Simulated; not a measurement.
Theory: DFT PBE, scalar-relativistic, plane waves, PAW. All cells share a 420 eV cutoff and Γ-centred k meshes spaced at most about 0.3 Å⁻¹ (about 0.25 or finer for metals, 2π included). No spin polarisation.

These are static total energies at zero pressure.

Two forms of Zn5BiO were relaxed alike.

A.

```
CELL_PARAMETERS angstrom
3.28517 0.00000 0.00000
-1.64259 2.84504 0.00000
0.00000 0.00000 13.54492
ATOMIC_POSITIONS crystal
Zn 0.66667 0.33333 0.95032
Zn 0.33333 0.66667 0.15237
Zn 0.00000 0.00000 0.79766
Zn 0.33333 0.66667 0.65645
Zn 0.66667 0.33333 0.28100
Bi 0.00000 0.00000 0.46420
O 0.33333 0.66667 0.00999
```

B.

```
CELL_PARAMETERS angstrom
5.15382 0.00000 0.00000
0.00000 5.15382 0.00000
0.00000 0.00000 4.95242
ATOMIC_POSITIONS crystal
Zn 0.17857 0.68165 0.43203
Zn 0.82143 0.31835 0.43203
Zn 0.31835 0.17857 0.43203
Zn 0.68165 0.82143 0.43203
Zn 0.00000 0.00000 0.82813
Bi 0.50000 0.50000 0.98237
O 0.00000 0.00000 0.21076
```

Problem. Which is lower in energy, and by how much?

Solution. A is lower, by 58 meV/atom. A has space group P3m1 (No. 156), 18.1 Å³/atom and no gap on its mesh; B has space group P4 (No. 75), 18.8 Å³/atom and no gap. Counting Bi or Zn atoms around O (for each partner element, those within 1.25 times its shortest distance or 1.15 times the sum of covalent radii, where it is the nearest in units of that sum or under 1.3; a plus sign parts groups by distance over the sum of covalent radii), A has O 4 and B has O 1+4. The denser one is the lower, and pressure would at first widen the difference. Both come from invented guesses.

These runs have no spin–orbit coupling, which can matter for Bi. Cells relaxed within their symmetry can be saddle points.
